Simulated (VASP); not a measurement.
# ZrH (P4/nmm) in VASP: relaxation of cell and atoms with PBE

Aim: the relaxation of cell and atoms of ZrH with PBE.

All numbers are computed with VASP 6.6.1; they aren't measurements. Logs are shortened: lines on timing, memory, paths and dates and some standing lists are left out, and cuts for length are marked.

### 1 The crystal as given

Symmetry: P4/nmm, No. 129, tetragonal system. Conventional cell: a = 3.210 Å, b = 3.210 Å, c = 4.540 Å, α = 90.00°, β = 90.00°, γ = 90.00°. Around Zr (site symmetry 4mm) lie 4 H at 1.97 Å. H (site symmetry -4m2) has 4 Zr at 1.97 Å as nearest neighbours.

The cell was built by a generator and needn't be a form met in nature.

### 2 Relaxation of cell and atoms, PBE

File INCAR:

```
PREC = Normal
ENCUT = 520
EDIFF = 1E-4
ISMEAR = 0
SIGMA = 0.15
LREAL = False
LASPH = True
NELM = 60
ALGO = Fast
ISIF = 3
LWAVE = False
LCHARG = False
GGA = PE
IBRION = 2
NSW = 24
EDIFFG = -0.08
```

File KPOINTS:

```
Automatic mesh
0
Gamma
  6 6 5
```

File POSCAR:

```
ZrH
1.0
    3.2100000000      0.0000000000      0.0000000000
    0.0000000000      3.2100000000      0.0000000000
    0.0000000000      0.0000000000      4.5400000000
Zr H
2 2
Direct
    0.5000000000      0.0000000000      0.7500000000
    0.0000000000      0.5000000000      0.2500000000
    0.5000000000      0.5000000000      0.0000000000
    0.0000000000      0.0000000000      0.0000000000
```

Potentials or basis: VASP PAW PBE potentials, release 64 (Zr_sv, H).

Launch:

```bash
cat potpaw_PBE.64/Zr_sv/POTCAR potpaw_PBE.64/H/POTCAR > POTCAR
mpirun -np 1 vasp_std > vasp.out
```

OUTCAR:

```text
PREC = Normal
   ENCUT = 520
   EDIFF = 1E-4
   ISMEAR = 0
   LREAL = False
   LASPH = True
   NELM = 60
   ISIF = 3
   GGA = PE
   IBRION = 2
   NSW = 24
   EDIFFG = -0.08

 ion  position               nearest neighbor table
   1  0.500  0.000  0.750-   3 1.97   4 1.97   3 1.97   4 1.97   2 3.21   2 3.21   2 3.21   2 3.21
                             2 3.21   2 3.21   2 3.21   2 3.21
   2  0.000  0.500  0.250-   3 1.97   4 1.97   4 1.97   3 1.97   1 3.21   1 3.21   1 3.21   1 3.21
                             1 3.21   1 3.21   1 3.21   1 3.21
   3  0.500  0.500  0.000-   1 1.97   2 1.97   1 1.97   2 1.97
   4  0.000  0.000  0.000-   1 1.97   2 1.97   2 1.97   1 1.97

  LATTYP: Found a simple tetragonal cell.
 ALAT       =     3.2100000000
 C/A-ratio  =     1.4143302181

  Lattice vectors:

 A1 = (   3.2100000000,   0.0000000000,   0.0000000000)
 A2 = (   0.0000000000,   3.2100000000,   0.0000000000)
 A3 = (   0.0000000000,   0.0000000000,   4.5400000000)

Analysis of symmetry for initial positions (statically):
=====================================================================
 Subroutine PRICEL returns:
 Original cell was already a primitive cell.

 Routine SETGRP: Setting up the symmetry group for a
 simple tetragonal supercell.

 Subroutine GETGRP returns: Found 16 space group operations
 (whereof  8 operations were pure point group operations)
 out of a pool of 16 trial point group operations.

The static configuration has the point symmetry D_2d.
 The point group associated with its full space group is D_4h.

Analysis of symmetry for dynamics (positions and initial velocities):
=====================================================================
 Subroutine PRICEL returns:
 Original cell was already a primitive cell.

 Routine SETGRP: Setting up the symmetry group for a
 simple tetragonal supercell.

 Subroutine GETGRP returns: Found 16 space group operations
 (whereof  8 operations were pure point group operations)
 out of a pool of 16 trial point group operations.

The dynamic configuration has the point symmetry D_2d.
 The point group associated with its full space group is D_4h.

 Subroutine INISYM returns: Found 16 space group operations
 (whereof  8 operations are pure point group operations),
 and found     1 'primitive' translations

----------------------------------------------------------------------------------------

                                     Primitive cell

[... 119 lines left out ...]
   GGA     = PE    functional components
   LHFCALC =     F    Hartree Fock is set to
   AEXX    =    0.0000 exact exchange contribution
   IVDW    =     0    specifies the selected vdW correction
   LEPSILON=     F    determine dielectric tensor
   LRPA    =     F    only Hartree local field effects (RPA)
 conjugate gradient relaxation of ions
 non-spin polarized calculation
 RMM-DIIS sequential band-by-band and
 Gauss-broadening in eV      SIGMA  =   0.15
  energy-cutoff  :      520.00
  volume of cell :       46.78
 maximum number of plane-waves:      1282
   NGX = 11   NGY = 11   NGZ = 17

--------------------------------------- Ionic step        1  -------------------------------------------

 number of electron      25.9999990 magnetization

 Free energy of the ion-electron system (eV)
  ---------------------------------------------------
  ext. energy  EPLUGINS =         0.00000000
  ---------------------------------------------------
  free energy    TOTEN  =       -24.64876284 eV

  energy without entropy =      -24.60895455  energy(sigma->0) =      -24.62885869

------------------------ aborting loop because EDIFF is reached ----------------------------------------

  FORCE on cell =-STRESS in cart. coord.  units (eV):
  Direction    XX          YY          ZZ          XY          YZ          ZX
  --------------------------------------------------------------------------------------
  -------------------------------------------------------------------------------------
  Total        5.6224545      5.6224545      6.4776411      0.0000000      0.0000000      0.0000000
  in kB      192.5620131    192.5620131    221.8510800      0.0000000      0.0000000      0.0000000
  external PRESSURE =     202.3250354 kB  Pullay stress =       0.0000000 kB
[... 95 lines left out ...]
  FREE ENERGIE OF THE ION-ELECTRON SYSTEM (eV)
  ---------------------------------------------------
  free  energy   TOTEN  =       -25.1549041122 eV

  energy  without entropy=      -25.1210163608  energy(sigma->0) =      -25.13796024

[... ionic steps 4 to 7 ...]

--------------------------------------- Ionic step        8  -------------------------------------------

 number of electron      25.9999985 magnetization

------------------------ aborting loop because EDIFF is reached ----------------------------------------
[... 71 lines left out ...]
--------------------------------------- Ionic step       10  -------------------------------------------

 number of electron      25.9999985 magnetization

 Free energy of the ion-electron system (eV)
  ---------------------------------------------------
  ext. energy  EPLUGINS =         0.00000000
  ---------------------------------------------------
  free energy    TOTEN  =       -25.21186267 eV

  energy without entropy =      -25.18311342  energy(sigma->0) =      -25.19748804

 E-fermi :   7.9185     XC(G=0): -10.9913

 val. band max:        7.9170205841   @ k =   0.1667   0.0000   0.0000
 cond. band min:       7.9277011760   @ k =   0.3333   0.0000   0.4000
 fundamental gap:      0.0106805919
 Fermi energy:         7.9185436787

 k-point     1 :       0.0000    0.0000    0.0000
  band No.  band energies     occupation
      1     -40.8415      2.00000
      2     -40.7316      2.00000
      3     -19.1976      2.00000
      4     -18.6839      2.00000
      5     -18.6839      2.00000
      6     -18.5373      2.00000
[... 457 lines left out ...]
      4     -19.2067      2.00000
      5     -18.6472      2.00000
      6     -18.6472      2.00000
[... 9 lines left out ...]
     16       9.0250      0.00000
     17      12.1763      0.00000

 [... further k-points ...]

------------------------ aborting loop because EDIFF is reached ----------------------------------------

  FORCE on cell =-STRESS in cart. coord.  units (eV):
  Direction    XX          YY          ZZ          XY          YZ          ZX
  --------------------------------------------------------------------------------------
  -------------------------------------------------------------------------------------
  Total        0.0590368      0.0590368      0.0949868      0.0000000      0.0000000      0.0000000
  in kB        1.7946726      1.7946726      2.8875251      0.0000000      0.0000000      0.0000000
  external PRESSURE =       2.1589568 kB  Pullay stress =       0.0000000 kB
[... 19 lines left out ...]
  FREE ENERGIE OF THE ION-ELECTRON SYSTEM (eV)
  ---------------------------------------------------
  free  energy   TOTEN  =       -25.2118626731 eV

  energy  without entropy=      -25.1831134156  energy(sigma->0) =      -25.19748804

 reached required accuracy - stopping structural energy minimisation
```

OSZICAR:

```text
N       E                     dE             d eps       ncg     rms          rms(c)
DAV:   1     0.213411986376E+03    0.21341E+03   -0.13943E+04  1020   0.149E+03
DAV:   2    -0.103624310640E+02   -0.22377E+03   -0.22173E+03  1194   0.417E+02
[... 96 lines left out ...]
DAV:   1    -0.252176455960E+02   -0.70907E-02   -0.98511E-01  1038   0.102E+01    0.797E-01
RMM:   2    -0.252125165027E+02    0.51291E-02   -0.27914E-02  1139   0.171E+00    0.276E-01
RMM:   3    -0.252114447845E+02    0.10717E-02   -0.12322E-02  1168   0.868E-01    0.192E-01
RMM:   4    -0.252117482982E+02   -0.30351E-03   -0.25143E-03  1267   0.341E-01    0.488E-02
RMM:   5    -0.252118495479E+02   -0.10125E-03   -0.84467E-04   998   0.167E-01    0.271E-02
RMM:   6    -0.252118626731E+02   -0.13125E-04   -0.52938E-05   661   0.908E-02
  10 F= -.25211863E+02 E0= -.25197488E+02  d E =-.134875E-02
```

CONTCAR:

```text
ZrH
   1.00000000000000
     3.2536270801839620    0.0000000000000000   -0.0000000000000000
     0.0000000000000000    3.2536270801839620    0.0000000000000000
     0.0000000000000000    0.0000000000000000    4.9786607564907284
  Zr              H
     2     2
Direct
     0.5000000000000000    0.0000000000000000    0.7288093820587717
     0.0000000000000000    0.5000000000000000    0.2711906179412282
     0.5000000000000000    0.5000000000000000    1.0000000000000000
     1.0000000000000000    0.0000000000000000    1.0000000000000000

  0.00000000E+00  0.00000000E+00  0.00000000E+00
  0.00000000E+00  0.00000000E+00  0.00000000E+00
  0.00000000E+00  0.00000000E+00  0.00000000E+00
  0.00000000E+00  0.00000000E+00  0.00000000E+00
```

It took 44 s on 1 thread of Intel Xeon 6975P-C (Granite Rapids), shared host; peak memory 0.14 GiB.

What came out:

* Free energy: -25.2119 eV
* Relaxed volume: 13.18 Å³/atom
* Relaxed cell: a = 3.254 Å, b = 3.254 Å, c = 4.979 Å, α = 90.00°, β = 90.00°, γ = 90.00°
* Space group after relaxing (to 0.05 Å): P4/nmm (No. 129)
* Energy gained by relaxing: 140.8 meV/atom
* Ionic steps: 10
* Pressure after relaxing: 0.2 GPa
* Band gap on the k mesh: none (metal or under the smearing width)

Stress tensor (GPa, compression positive):
```
0.18 0.00 0.00
0.00 0.18 0.00
0.00 0.00 0.29
```

Step by step:
| step | energy change (eV) | largest force (eV/Å) | pressure (GPa) | volume (Å³) |
| --- | --- | --- | --- | --- |
| 1 | 0.0000 | 1.8312 | 20.23 | 46.78 |
| 2 | -0.4105 | 0.1011 | -7.57 | 57.51 |
| 3 | -0.5061 | 0.3532 | -1.03 | 53.86 |
| 4 | -0.5291 | 0.1655 | -0.53 | 53.44 |
| 5 | -0.5349 | 0.5969 | 1.75 | 52.14 |
| 6 | -0.5465 | 0.2037 | 0.61 | 52.78 |
| 7 | -0.5601 | 0.1478 | -0.12 | 52.96 |
| 8 | -0.5617 | 0.1322 | -0.46 | 53.03 |
| 9 | -0.5618 | 0.1378 | -0.38 | 53.02 |
| 10 | -0.5631 | 0.0005 | 0.22 | 52.70 |

Final structure:
```
Zr H
1.0
     3.25363    0.00000    0.00000
     0.00000    3.25363    0.00000
     0.00000    0.00000    4.97866
Zr H
2 2
Direct
  0.50000 0.00000 0.72881
  0.00000 0.50000 0.27119
  0.50000 0.50000 0.00000
  0.00000 0.00000 0.00000
```

Levels at points of the mesh, in eV from the Fermi level:
```tsv
k point	band 10	band 11	band 12	band 13	band 14	band 15	band 16	band 17
(0.00, 0.00, 0.00)	-4.16	-2.68	-0.72	0.34	0.93	0.93	2.81	3.34
(0.50, 0.00, 0.00)	-5.63	-1.19	-1.19	-0.04	-0.04	1.95	1.95	2.89
(0.50, 0.50, 0.00)	-5.33	-2.64	-2.64	0.77	0.77	4.14	4.20	4.39
```

Caveat: the relaxation stopped at a loose force limit of 0.08 eV/Å, so its end isn't a converged minimum.
